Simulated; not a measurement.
## Band table of Ba$_{2}$C (1H layer)

```xyz
3
Lattice="3.7046 0.0000 0.0000 -1.8523 3.2083 0.0000 0.0000 0.0000 19.1305" Properties=species:S:1:pos:R:3 pbc="T T T"
C     0.0000    0.0000    9.5653
Ba    0.0000    2.1389   11.1305
Ba    0.0000    2.1389    8.0000
```

The layer was relaxed from a prototype, whose stability wasn't tested.

All numbers are r²SCAN results (scalar-relativistic) from the program, with a Γ-centred 15×15×1 k mesh, Fermi–Dirac smearing of 0.02 eV, no spin polarisation. Methods: LAPW: all electrons, basis error target 1 meV/atom.

This run: both vectors of the relaxed plane scaled by 0.92.

Spin–orbit coupling is left out, which matters for the heavy atoms.

Path points, in fractions of the reciprocal vectors: Γ (0.000, 0.000, 0.000), M (0.500, 0.000, 0.000), K (0.333, 0.333, 0.000). Levels in eV from the Fermi level; bands 22 to 36, counted from the lowest band of the run. The gap is zero.

```
# k(1/Å) point b22 b23 b24 b25 b26 b27 b28 b29 b30 b31 b32 b33 b34 b35 b36
0.000 Γ -15.22 -12.99 -12.82 -12.82 -12.54 -12.54 -7.80 -1.78 -0.65 -0.65 -0.49 0.06 1.01 1.91 2.67
0.245 - -15.14 -13.22 -12.94 -12.90 -12.85 -12.60 -7.70 -1.39 -1.12 -0.56 -0.06 0.15 1.44 2.12 2.36
0.490 - -14.97 -14.00 -13.53 -13.07 -12.82 -12.75 -7.70 -1.38 -0.95 -0.45 0.37 0.41 2.19 2.43 2.46
0.734 - -14.94 -14.50 -14.13 -13.23 -12.89 -12.69 -7.93 -1.59 -1.22 -0.46 1.01 1.03 2.10 2.76 3.05
0.979 M -15.10 -14.50 -14.37 -13.30 -12.95 -12.63 -8.06 -1.71 -1.40 -0.48 1.25 1.68 1.93 2.88 3.02
1.121 - -15.06 -14.49 -14.33 -13.41 -13.04 -12.63 -8.02 -1.67 -1.25 -0.51 1.34 1.73 2.05 2.88 2.93
1.262 - -14.96 -14.46 -14.23 -13.70 -13.28 -12.61 -7.93 -1.75 -0.87 -0.29 1.60 1.80 2.24 2.51 3.05
1.403 - -14.81 -14.44 -14.07 -14.03 -13.57 -12.60 -7.87 -1.93 -0.52 0.22 1.79 1.92 2.20 2.34 3.26
1.545 K -14.71 -14.43 -14.20 -13.93 -13.78 -12.59 -7.85 -2.01 -0.39 0.51 1.76 2.01 2.16 2.31 3.49
1.827 - -14.83 -14.44 -14.05 -13.80 -13.36 -12.64 -7.84 -1.70 -0.59 -0.18 1.42 1.51 2.35 2.50 2.77
2.110 - -14.91 -14.14 -13.66 -13.27 -12.91 -12.77 -7.70 -1.06 -0.96 -0.70 0.53 0.83 2.05 2.40 2.59
2.393 - -15.12 -13.32 -12.94 -12.93 -12.91 -12.63 -7.68 -1.28 -1.14 -0.60 0.04 0.17 1.56 2.19 2.29
2.675 Γ -15.22 -12.99 -12.82 -12.82 -12.54 -12.54 -7.80 -1.78 -0.65 -0.65 -0.49 0.06 1.01 1.91 2.67
```

Time and hardware: the run behind this (3 atoms in its input) needed 64 s of wall time on 2 threads of Arm Neoverse V2, with a peak memory of 0.56 GiB. Launch command: `dft run input.yaml --threads 2 --pin off --max-ram 4096MiB --backend cpu --events-out ev --progress --plain --runs-dir out`. The host was shared, so the time is rough. The program was a development build.
